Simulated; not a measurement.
The system is PdAu.

```
Pd Au
1.0
     0.00000    2.43460    2.43460
     2.43460    0.00000    2.43460
     2.43460    2.43460    0.00000
Pd Au
1 1
Direct
  0.00000 0.00000 0.00000
  0.50000 0.50000 0.50000
```

The cell was built by a generator and needn't be a form met in nature.

| Quantity | Value |
| --- | --- |
| Program | unnamed code |
| Task | relaxation of cell and atoms |
| Functional | PBE |
| Potentials or basis | built-in PAW |
| Cutoff | 420 eV (not typed: the program's choice for these potentials) |
| k mesh | 9 × 9 × 9 |
| Occupations | fermi-dirac, width 0.05 eV |
| Spin | no spin polarisation |

At the start: volume 14.43 Å³/atom.

**Question.** How do energy, volume and symmetry change on relaxing?

**Answer.** It ends after 9 steps and the volume is 19.28 Å³/atom (+33.6 %); space group Fm-3m (No. 225, to 0.05 Å).

The path:
```csv
step,energy change (eV),largest force (eV/Å),volume (Å³)
1,0.0000,0.0000,28.86
2,-1.2535,0.0000,33.29
3,-1.5421,0.0000,36.22
4,-1.5874,0.0000,37.81
5,-1.5892,0.0000,38.24
6,-1.6048,0.0000,38.24
7,-1.6057,0.0000,38.52
8,-1.6057,0.0000,38.56
9,-1.6058,0.0000,38.56
```

Final structure:
```cif
data_structure
_symmetry_space_group_name_H-M 'P 1'
_symmetry_Int_Tables_number 1
_cell_length_a 3.7922
_cell_length_b 3.7922
_cell_length_c 3.7922
_cell_angle_alpha 60.000
_cell_angle_beta 60.000
_cell_angle_gamma 60.000
_cell_volume 38.56
loop_
_atom_site_label
_atom_site_type_symbol
_atom_site_fract_x
_atom_site_fract_y
_atom_site_fract_z
_atom_site_occupancy
Pd1 Pd 0.00000 0.00000 0.00000 1
Au1 Au 0.50000 0.50000 0.50000 1
```

Caveat: the volume moved by over 15 %; the plane-wave basis is chosen anew once the cell has moved, so the energies of steps on either side of that aren't comparable.

The PBE cell relaxation behind this (2 atoms in its input) took 5.7 s of wall time on 2 threads of Intel Xeon Platinum 8488C (Sapphire Rapids), with a peak memory of 0.4 GiB. The command was `dft run input.yaml --threads 2 --pin off --max-ram 5632MiB --backend cpu --events-out ev --progress --plain --runs-dir out`. The host was shared, and the program was a development build.
